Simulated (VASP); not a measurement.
# VASP 6.6.1 run: HgS

INCAR

```
NELM = 79
ENCUT = 600
LASPH = .TRUE.
SIGMA = 0.02
NSW = 40
ISIF = 3
LCHARG = .FALSE.
NBANDS = 16
PREC = Accurate
GGA = CA
ISMEAR = -1
EDIFF = 1E-7
LREAL = .FALSE.
LWAVE = .FALSE.
IBRION = 2
EDIFFG = -5E-3
```

KPOINTS

```
KPOINTS created by Atomic Simulation Environment
0
Gamma
6 6 6
0 0 0
```

POSCAR

```
Hg S
 1.0000000000000000
     0.0000000000000000    2.9958055170111848    2.9958055170111848
     2.9958055170111848    0.0000000000000000    2.9958055170111848
     2.9958055170111848    2.9958055170111848    0.0000000000000000
 Hg  S
   1   1
Cartesian
  0.0000000000000000  0.0000000000000000 -0.0000000000000000
  1.4979027585055924  1.4979027585055924  1.4979027585055924
```

The recommended LDA PAW datasets give the neutral cell 18 valence electrons.

Command

```
mpirun -np 1 vasp_std
```

Problem. How does this run end, and what does it give?

Solution. It converged. Results: relaxed cell vector lengths 4.124, 4.124, 4.124 Å; relaxed cell volume 49.58 Å³.

OSZICAR

```
N       E                     dE             d eps       ncg     rms          rms(c)
DAV:   1     0.120724565598E+03    0.12072E+03   -0.94949E+03   512   0.114E+03
DAV:   2    -0.123281631142E+01   -0.12196E+03   -0.11225E+03   584   0.254E+02
DAV:   3    -0.629668730127E+01   -0.50639E+01   -0.50391E+01   672   0.529E+01
DAV:   4    -0.633123669984E+01   -0.34549E-01   -0.34541E-01   624   0.439E+00
DAV:   5    -0.633171266384E+01   -0.47596E-03   -0.47596E-03   680   0.500E-01    0.888E+00
DAV:   6    -0.592915074307E+01    0.40256E+00   -0.68172E-01   800   0.119E+01    0.698E+00
DAV:   7    -0.591486548837E+01    0.14285E-01   -0.12264E-01   576   0.254E+00    0.321E+00
DAV:   8    -0.590953626096E+01    0.53292E-02   -0.14001E-02   616   0.139E+00    0.180E-01
DAV:   9    -0.590917379150E+01    0.36247E-03   -0.13665E-03   696   0.545E-01    0.600E-02
DAV:  10    -0.590917526218E+01   -0.14707E-05   -0.13711E-04   600   0.984E-02    0.633E-02
...
DAV:   1    -0.610640306744E+01   -0.14301E+00   -0.24600E+00   544   0.184E+01    0.302E+00
DAV:   2    -0.598649334231E+01    0.11991E+00   -0.24459E-01   544   0.710E+00    0.124E+00
DAV:   3    -0.597396142108E+01    0.12532E-01   -0.27945E-02   656   0.176E+00    0.112E+00
DAV:   4    -0.597242562066E+01    0.15358E-02   -0.22435E-03   600   0.387E-01    0.213E-01
DAV:   5    -0.597226835811E+01    0.15726E-03   -0.38635E-04   664   0.329E-01    0.334E-02
DAV:   6    -0.597226788917E+01    0.46894E-06   -0.71805E-05   568   0.955E-02    0.276E-02
DAV:   7    -0.597226889283E+01   -0.10037E-05   -0.11312E-06   656   0.810E-03    0.166E-02
DAV:   8    -0.597226856275E+01    0.33008E-06   -0.16031E-06   600   0.178E-02    0.224E-03
DAV:   9    -0.597226857483E+01   -0.12079E-07   -0.92375E-08   304   0.255E-03
   3 F= -.59722686E+01 E0= -.59720917E+01  d E =-.630942E-01
```

```tsv
ionic step	ΔE (meV/atom)	volume (Å³)	largest force (eV/Å)	pressure (GPa)	electronic steps
1	0.0	53.77	0.000	-4.45	13
2	-27.1	48.17	0.000	2.08	9
3	-31.5	49.58	0.000	0.01	9
```

On sound settings the LDA relaxation ends at 49.58 Å³.

Run time: the VASP run behind this (2 atoms in its input) needed 16 s of wall time on one MPI rank of Intel Xeon 6975P-C. The host was shared with other jobs, which can slow a run.
